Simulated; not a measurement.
**Band topology of RbLuSe2 with spin–orbit coupling (computed with an electronic-structure code)**

Space group R-3m (No. 166), 4 atoms in the cell of the first input below: a = 8.252 Å, b = 8.252 Å, c = 8.252 Å, α = 28.92°, β = 28.92°, γ = 28.92°.

The volume is a measured one, the structure type a prototype's, with its volume kept and shape and atoms relaxed (pressure -0.8 GPa with this functional, without spin–orbit coupling). Functional: PBEsol.

Input:

```yaml
crystal:
  lattice:
    - [2.060718345, 1.1897562912, 7.9017760105]
    - [-2.060718345, 1.1897562912, 7.9017760105]
    - [0.0, -2.3795125825, 7.9017760105]
  atoms:
    - { symbol: Rb, position: [0.5, 0.5, 0.5] }
    - { symbol: Lu, position: [0.0, 0.0, 0.0] }
    - { symbol: Se, position: [0.26918243, 0.26918243, 0.26918243] }
    - { symbol: Se, position: [0.73081757, 0.73081757, 0.73081757] }
basis:
  ecutwfc: 420
  ecutrho_ratio: 4
kpoints:
  mp_grid: { grid: [6, 6, 6] }
hamiltonian:
  xc: pbesol
scf:
  occupations: { method: gaussian, width: 0.05 }
output:
  forces: true
  stress: true
  eigenvalues: true
  populations: true
  hubbard: { sites: [{ species: Lu, l: f }] }
  topological_invariants: true
magnetization:
  noncollinear: true
  spin_orbit: true
```

```bash
dft run input.yaml --threads 8 --pin off --max-ram 15360MiB --backend cpu --events-out ev --progress --plain --runs-dir out
```

Time: 93 s on 8 threads of AMD EPYC 7R43 64-Core Processor (Zen 3), with other jobs on the host, peak memory 1.8 GiB.

Without spin–orbit coupling the gap on a 10×10×10 mesh is 1.82 eV. With it, in a separate run (self-consistent on 8×8×8, bands on 12×12×12), a gap of 1.66 eV parts the filled from the empty bands (a gap on a mesh is an upper bound, as the edges may lie between its points, so gaps on unlike meshes don't measure the coupling's effect alone). The indices are those of the lowest 66 bands, and their direct separation from the next band is open.

Odd-parity bands among them at the eight time-reversal-invariant momenta (inversion centre at 0.000 0.000 0.000):

| k | odd bands |
| --- | --- |
| 0.0 0.0 0.0 | 44 |
| 0.0 0.0 0.5 | 40 |
| 0.0 0.5 0.0 | 40 |
| 0.0 0.5 0.5 | 44 |
| 0.5 0.0 0.0 | 40 |
| 0.5 0.0 0.5 | 44 |
| 0.5 0.5 0.0 | 44 |
| 0.5 0.5 0.5 | 40 |

Question: What are the Z2 indices by the rule of Fu and Kane?

Answer: Each Kramers pair counts once, so δ = (−1)^(odd bands / 2): +, +, +, +, +, +, +, +. The product of all eight gives ν0, the products over the planes k_i = 1/2 the weak indices: (0;000). The Wilson-loop planes give (0;000).

Question: The cell is scaled in volume by 0.96 and 1.05 with the atoms carried along. Do the indices change?

Answer: No.

```tsv
volume ratio	pressure with spin–orbit coupling (GPa)	smallest direct separation sampled (eV)	at k	separation	Z2
0.96	1.1	2.384	0.00 0.00 0.00	open	(0;000)
1.00	-0.9	2.309	0.00 0.00 0.00	open	(0;000)
1.05	-2.9	2.183	0.00 0.00 0.00	open	(0;000)
```

Caveats: Kohn–Sham gaps are too small; Z2 indices don't see topology that rests on crystal symmetry, and an even number of inversions cancels; atoms feel forces of up to 0.21 eV/Å at volume ratio 0.96; atoms feel forces of up to 0.23 eV/Å at volume ratio 1.05.

RbLuSe2 comes out as an insulator with trivial Z2 indices, and the parity counts fit an ordinary ionic picture of Rb⁺, Lu³⁺ and Se²⁻ with filled shells. The alternation between 44 and 40 odd bands is no sign of band inversion. Rb sits half a body diagonal from the inversion centre, so at half of the invariant momenta the Bloch phase reverses the parity of its filled semicore s and p states. These shells hold unequal numbers of electrons, so the count shifts, but by an even number of Kramers pairs, leaving every δ positive.

The smallest sampled direct separation, 2.309 eV at Γ, lies well above the gap of 1.66 eV, which suggests an indirect gap. The separation at Γ shrinks steadily on expansion, probably because weaker cation–Se overlap lowers the antibonding, cation-derived conduction state relative to the Se p valence bands. It remains far from closing, so the calculation gives no hint of a nearby strain-driven inversion within the sampled volumes. Trivial indices do not rule out ordinary surface states.
